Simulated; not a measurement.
The guess for P was made by a generator: one element on all sites of the CuCN2 type (Cmcm, No. 63). Lengths were set from tabulated atomic sizes, so they are only a guess.

```
P
1.0
     1.80352   -3.72405    0.00000
     1.80352    3.72405    0.00000
     0.00000    0.00000   11.33247
P
8
Direct
  0.00000 0.00000 0.00000
  0.00000 0.00000 0.50000
  0.61110 0.38890 0.25000
  0.38890 0.61110 0.75000
  0.61740 0.38260 0.38150
  0.38260 0.61740 0.88150
  0.38260 0.61740 0.61850
  0.61740 0.38260 0.11850
```

Computed with an electronic-structure code, DFT PBE, scalar-relativistic, plane waves, PAW. Cutoff 420 eV, Gaussian smearing, Γ-centred meshes. Cell and atoms relax first on a coarse mesh and then on a finer one. In between, the cell is made exact in the group found at 0.06 Å. In metals the finer mesh still leaves noise of several meV/atom or more. The steps can't lower the symmetry of their start. No spin polarisation.

A guess keeps its type if space group and coordination stay and the shape of the cell changes little (axis ratios within about 15 %, angles within 6°); the volume may change.

Task: Does this structure survive the relaxation?

Result: It doesn't keep its type. The symmetry goes from Cmcm (No. 63) to P6_3/mmc (No. 194). The volume per atom shrinks by 21.6 %, from 19.0 to 14.9 Å³. The shortest distance goes from 1.49 Å (P–P) to 2.42 Å (P–P). Counting neighbours within 15 % of an atom's shortest distance, the start has P 1/2/4 and the end P 6. In detail, at the end around P on a site of symmetry -3m lie 6 P at 2.42 Å; around P on a site of symmetry -6m2 lie 6 P at 2.51 Å; P on a site of symmetry 3m has 6 P at 2.42–2.51 Å.

```yaml
crystal:
  lattice:
    - [3.40725, 0.00000, 0.00000]
    - [-1.70362, 2.95076, 0.00000]
    - [0.00000, 0.00000, 11.86835]
  atoms:
    - { symbol: P, position: [0.00000, 0.00000, 0.50000] }
    - { symbol: P, position: [0.00000, 0.00000, 0.00000] }
    - { symbol: P, position: [0.66667, 0.33333, 0.75000] }
    - { symbol: P, position: [0.33333, 0.66667, 0.25000] }
    - { symbol: P, position: [0.33333, 0.66667, 0.88125] }
    - { symbol: P, position: [0.66667, 0.33333, 0.38125] }
    - { symbol: P, position: [0.66667, 0.33333, 0.11875] }
    - { symbol: P, position: [0.33333, 0.66667, 0.61875] }
```

The last run used a 12×12×4 mesh (in the run's order of axes) for its 8-atom cell and Gaussian smearing of 0.10 eV. A structure relaxed within its symmetry needn't be a true minimum.

In counts of neighbours, a slash parts the counts of unlike sites.

Wall-clock times with 8 atoms in the input, where recorded: PBE single point, 8.8 s; PBE cell relaxation (2 runs), 54 s to 2.6 min each. They ran on one thread of Arm Neoverse V1. Launch command: `dft run input.yaml --threads 1 --pin off --max-ram 2560MiB --backend cpu --events-out ev --progress --plain --runs-dir out`. Each time covers all that its run computed. The hosts were shared, and the program was a development build.
